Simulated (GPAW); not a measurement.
Hf:

```
Hf
1.0
     2.91381    0.00000    0.00000
     0.00000    2.91381    0.00000
     0.00000    0.00000    2.91381
Hf
1
Cartesian
  1.4569 1.4569 1.4569
```

The cell was built by a generator and needn't be a form met in nature.

```yaml
Program: GPAW 26.7.0
Task: relaxation of cell and atoms
Functional: revPBE
Dispersion: D3(BJ)
Potentials_or_basis: the program's PAW data sets (release 1.2.1) made for this functional
Cutoff: 600 eV
Basis: pw
k_mesh: 9 × 9 × 9
Occupations: fermi-dirac, width 0.05 eV
Spin: no spin polarisation
```

At the start: pressure -2.4 GPa; volume 24.74 Å³/atom.

**Question.** How do energy, volume and symmetry change on relaxing?

**Answer.** Over 3 steps the energy falls by 5.9 meV/atom and the volume is 23.95 Å³/atom (-3.2 %); space group Pm-3m (No. 221, to 0.05 Å).

Step by step:
```
step  energy change (eV)  largest force (eV/Å)  pressure (GPa)  volume (Å³)
   1              0.0000                0.0000           -2.37        24.74
   2             -0.0043                0.0000           -1.24        24.35
   3             -0.0059                0.0000            0.01        23.95
```

Final structure:
```xyz
1
Lattice="2.8825 0.0000 0.0000 0.0000 2.8825 0.0000 0.0000 0.0000 2.8825" Properties=species:S:1:pos:R:3 pbc="T T T"
Hf    1.4412    1.4412    1.4412
```

Caveat: the real-space grid changes only in steps as the cell moves; pairwise dispersion overbinds metals, which lowers pressure and volume.

The revPBE+D3(BJ) cell relaxation behind this needed 19 s on one thread of Arm Neoverse V2. The host was shared with other jobs.
